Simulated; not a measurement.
**Equation of state of iridium, fcc**

All numbers below come from an electronic-structure code, DFT, r2SCAN, plane waves (500 eV) with PAW, scalar-relativistic. The PAW files were generated under PBE, with cores re-solved for the functional.

The cell is scaled uniformly from the relaxed one, with fractional coordinates and shape fixed. Energies are extrapolated to zero smearing, pressures are those at the given smearing. Magnetic state: spin not included.

| V (Å³/atom) | E − E₀ (meV/atom) | P (GPa) |
| --- | --- | --- |
| 12.513 | 304.1 | 65.80 |
| 13.081 | 122.1 | 38.32 |
| 13.650 | 26.9 | 16.72 |
| 14.219 | 0.0 | -0.26 |
| 14.788 | 26.6 | -13.57 |
| 15.356 | 95.2 | -23.97 |
| 15.925 | 196.4 | -32.03 |

Question: Fit a third-order Birch-Murnaghan equation.

Answer: V₀ = 14.20 Å³/atom, B₀ = 378 GPa, B₀′ = 5.0.

Time and hardware: 7 timed runs behind this (r2SCAN equation of state) took 7 to 15 s of wall time each (median 11 s), on one thread (processor not recorded). The program was a development build.
